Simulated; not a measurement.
Input

```yaml
crystal:
  lattice:
    - [0.0, 2.6704019157, 2.6704019157]
    - [2.6704019157, 0.0, 2.6704019157]
    - [2.6704019157, 2.6704019157, 0.0]
  atoms:
    - { symbol: P, position: [0.125, 0.125, 0.125] }
    - { symbol: P, position: [0.875, 0.875, 0.875] }
hamiltonian:
  xc: lda
  pseudopotentials:
    kind: paw_fr
    paw:
      P: "pseudopotentials/P.paw"
basis:
  ecutwfc: 420
  fft_grid_basis: typed
kpoints:
  mp_grid: { grid: [10, 10, 10], shift: [0, 0, 0] }
magnetization:
  noncollinear: true
  spin_orbit: true
scf:
  occupations: { method: fermi_dirac, width: 0.1 }
```

Output

```
Warning: the record states the generating functional pbe (its physics header spells it `PBE`), which answers neither for hamiltonian.xc's functional nor for the lda family's — results may be inconsistent (PPs are generated against a specific XC)
Engine: dft, x86_64-unknown-linux-gnu
Pseudopotentials: kind: paw_fr
Pseudopotential: P, paw_fr, valence charge 5, recommended cutoff 420 eV (normal) 
Functional definition: SPW92
  exchange = slater_x
  correlation = pw_c
non-collinear run that drives no moment, with spin-orbit: no starting moment large enough to seed its density (crystal.atoms[].spin), no starting occupations that ask for one, no magnetisation constraint and no magnetic field, so the semilocal B_xc is pinned to zero
Crystal: 2 atoms, lattice volume = 38.086 Å³
Basis set: ecut = 420 eV, 725 PW (Γ)
Bands: 18, of which v1, the nominal top of the filled ones, is band 10 counted from 1 (9 counted from 0)
Symmetry: 48 space group operations + 48 with time reversal
Magnetic group: BNS 227.129 (UNI 1631), of the structure as read, at distance tolerance 3.4e-5 Å
k-points: 47 of 1000
Projection manifold: j_resolved (fully-relativistic pseudo-atomic orbitals)
Non-local potential: P, projectors of the file, l = 0: 2, l = 1: 4, l = 2: 4
PAW form: soft (Blöchl's): semilocal exchange-correlation on the pseudo side does not see the compensation charge
PAW frozen core: P, regenerated for the run's functional, and the local potential with it (the file was generated under x = pbe(κ = 0.804, μ = 0.2195149727645171), c = pbe(β = 0.06672455060314922))
PAW one-centre angular grid: P, 110 points (default); XC on 64 Gauss nodes
Initial density: superposition of atomic densities (chi_scale 0.1, normalization cell)
Initial wavefunctions: pseudopotential atomic-orbital guess
Functional: x = slater, c = lda
SCF iter   1: F=—  HF=-1450.975694 eV  |F-HF|=—  |Δ(HF+E_count)|=         —  Δρ=2.94e-2  dr2=2.46e-1  dr2_m=0.00e0 (ungated)  ethr=3.10e-3  |M|=0.00e0 ∫|m|=0.00e0 μB  |m|>n=0.0e0 m-floor=0.0e0 τ_xc=0.0e0  β_m=0.30  ⟨swp⟩=7.8  Hψ=3166  notcnv=0  defer=8
SCF iter   2: F=—  HF=-1450.940264 eV  |F-HF|=—  |Δ(HF+E_count)|=   3.54e-2  Δρ=2.24e-2  dr2=1.46e-1  dr2_m=0.00e0 (ungated)  ethr=2.46e-3  |M|=0.00e0 ∫|m|=0.00e0 μB  |m|>n=0.0e0 m-floor=0.0e0 τ_xc=0.0e0  β_m=0.65  ⟨swp⟩=1.0  Hψ=613  notcnv=0  defer=10
SCF iter   3: F=—  HF=-1450.890989 eV  |F-HF|=—  |Δ(HF+E_count)|=   4.93e-2  Δρ=1.91e-3  dr2=6.94e-4  dr2_m=0.00e0 (ungated)  ethr=1.46e-3  |M|=0.00e0 ∫|m|=0.00e0 μB  |m|>n=0.0e0 m-floor=0.0e0 τ_xc=0.0e0  β_m=0.77  ⟨swp⟩=3.0  Hψ=788  notcnv=0  defer=14
SCF iter   4: F=—  HF=-1450.890706 eV  |F-HF|=—  |Δ(HF+E_count)|=   2.83e-4  Δρ=2.35e-4  dr2=3.39e-5  dr2_m=0.00e0 (ungated)  ethr=6.94e-6  |M|=0.00e0 ∫|m|=0.00e0 μB  |m|>n=0.0e0 m-floor=0.0e0 τ_xc=0.0e0  β_m=0.84  ⟨swp⟩=2.9  Hψ=742  notcnv=0  defer=14
SCF iter   5: F=—  HF=-1450.890698 eV  |F-HF|=—  |Δ(HF+E_count)|=   8.01e-6  Δρ=4.55e-5  dr2=7.75e-7  dr2_m=0.00e0 (ungated)  ethr=3.39e-7  |M|=0.00e0 ∫|m|=0.00e0 μB  |m|>n=0.0e0 m-floor=0.0e0 τ_xc=0.0e0  β_m=0.77  ⟨swp⟩=2.7  Hψ=695  notcnv=0  defer=18
SCF iter   6: F=-1450.890698 eV  HF=-1450.890698 eV  |F-HF|=1.09e-8  |Δ(HF+E_count)|=   3.93e-7  Δρ=6.22e-6  dr2=1.57e-8  dr2_m=0.00e0 (ungated)  ethr=1.00e-9  |M|=0.00e0 ∫|m|=0.00e0 μB  |m|>n=0.0e0 m-floor=0.0e0 τ_xc=0.0e0  ⟨swp⟩=3.1  Hψ=1001  notcnv=0
SCF 1 converged in 6 iterations: F = -1450.890698 eV  dr2 = 1.57e-8
SCF converged after 6 iterations
Magnetization: |M| = 0.0000 μB,  M = (+0.0000, +0.0000, +0.0000) μB
Absolute magnetization: 0.0000 μB (∫|m|)
  site 0: m = (+0.0000, +0.0000, +0.0000) μB, |m| = 0.0000 μB  (R = 0.95 Å)
  site 1: m = (+0.0000, +0.0000, +0.0000) μB, |m| = 0.0000 μB  (R = 0.95 Å)
Free energy (F): -1450.890698 eV
Harris-Foulkes:  -1450.890698 eV  (|F-HF|=1.09e-8)
Internal energy: -1450.852168 eV  (E = F + TS)
E sigma→0 (E₀):  -1450.871433 eV
Entropy (-TS):   -0.038530 eV (-19.265 meV/atom)
Fermi energy:    7.579001 eV
--- Per-component energies (eV) ---
  E_band       = 7.488219
  E_kinetic    = 140.375858
  E_local      = -128.507698  (includes V_loc(G=0)·N_el)
  E_nonlocal   = 70.570450
  E_hartree    = 31.271601
  E_xc         = -121.692883
  E_vxc        = -120.929355  (∫ρ·V_xc dr)
  E_paw        = -1080.013110  (= ΣΔE_a)
  E_vpaw       = -16.565372  (= ΣTr[D̂ρ^β])
  E_aug_tail   = 0.000007  (compensation charges beyond the density's cutoff)
  E_ewald      = -363.091327
  E_core_change = 0.234934  (= ΣΔE_core)
  E_smearing   = -0.038530  (= −TS)
  E_closure    = 0.000000  (closes the sum)
  Σ components = -1450.890698   (vs F -1450.890698, Δ=0.00e0)
```

Launched by

```sh
dft run input.yaml --threads 2 --pin off --max-ram 5120MiB --backend cpu --events-out ev --progress --plain --runs-dir out
```

On 2 threads of Intel(R) Xeon(R) Platinum 8559C (Emerald Rapids) (shared host) this took about 1.1 s of wall time and 2 s of CPU time.
